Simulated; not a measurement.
All numbers below come from DFT PBE, scalar-relativistic, plane waves, PAW. Several structures of SiGe2 were relaxed, and the powder pattern of one of them was computed from 10° to 70° in 2θ (λ = 1.5406 Å; lines under 1 % are left out).

Cu Kα1 powder pattern (kinematic, no thermal factors).
2θ (°) (relative intensity): 10.42 (30), 20.92 (3), 22.83 (19), 22.86 (2), 27.29 (95), 27.32 (100), 33.40 (4), 34.66 (4), 38.24 (12), 43.64 (5), 45.33 (24), 45.33 (95), 45.39 (24), 46.64 (2), 46.70 (2), 51.39 (5), 53.70 (15), 53.72 (13), 53.73 (30), 53.77 (28), 53.99 (2), 58.29 (2), 64.74 (3), 66.01 (7), 66.08 (15), 67.11 (1)

Task: Which structure gives it?
A. Space group Imma (No. 74), orthorhombic, a = 3.993 Å, b = 3.998 Å, c = 16.970 Å. Si has 2 Si at 2.40 Å and 2 Ge at 2.44 Å; around Ge on its first site lie 2 Si at 2.44 Å and 2 Ge at 2.47 Å; Ge on its second site is surrounded by 4 Ge at 2.47 Å.
B. Space group Fm-3m (No. 225), cubic, a = 6.221 Å. Around Si lie 8 Ge at 2.69 Å; around Ge lie 4 Si at 2.69 Å and 6 Ge at 3.11 Å.
C. Space group I4/mcm (No. 140), tetragonal, a = 6.449 Å, c = 5.250 Å. Si is surrounded by 2 Si at 2.62 Å and 8 Ge at 2.79 Å; Ge is surrounded by 1 Ge at 2.70 Å, 4 Si at 2.79 Å, 6 Ge at 3.22–3.25 Å and 4 Ge at 3.48 Å.

Result: A. Its strongest line, at 2θ = 27.32°, has d = λ/(2 sin θ) = 3.262 Å and is the (1 0 3) reflection of the conventional Imma cell with a = 3.993 Å, b = 3.998 Å, c = 16.970 Å. The others have their strongest lines at 41.0° (B); 35.5° (C).

The cells needn't be stable.
